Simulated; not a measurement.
K2SnP: reading a single point

```
K P Sn
1.0
     5.23147    4.15411    0.00000
     5.23147   -4.15411    0.00000
     0.00000    0.00000   -6.29380
K P Sn
4 2 2
Direct
  0.68220 0.97440 0.76000
  0.31780 0.02560 0.26000
  0.97440 0.68220 0.24000
  0.02560 0.31780 0.74000
  0.50230 0.50230 0.00000
  0.49770 0.49770 0.50000
  0.23700 0.76300 0.75000
  0.76300 0.23700 0.25000
```

Method: r2SCAN, no spin polarisation; PAW, plane waves to 500 eV, 5×5×6 Γ-centred mesh, fermi-dirac occupations (width 0.1 eV), atoms fixed.

Q: Metal or insulator?

A: It is a metal, with about 8 states/eV a cell as the mean within 0.25 eV of the Fermi level, mostly Sn p (55 %) and P p (24 %).

Q: How is the charge shared?

A: Bader charges in e: K +0.73, Sn -0.49, P -0.97. In the mean K gives up most and P takes most.

Q: Is the cell too large or too small?

A: The pressure is -1.0 GPa (compression positive), so with the atoms held at these fractions the cell would first shrink. The principal stresses -2.9, -0.2, 0.1 GPa differ, so its shape would change too.

Q: Is it stable against the elements?

A: -0.05 eV an atom against the elements' usual phases (free molecules for gases, crystals otherwise, with no correction for O₂ or N₂), so it is bound against them; other compounds may still compete. Relaxing would lower it.

Origin: a known structure type with other elements, at an estimated volume, so it need not be a known compound. Caveats: many states at the Fermi level without spin polarisation, so a magnetic state may lie lower.

The run behind this (8 atoms in its input) took 3.2 min of wall time on one thread (processor not recorded). The program was a development build.
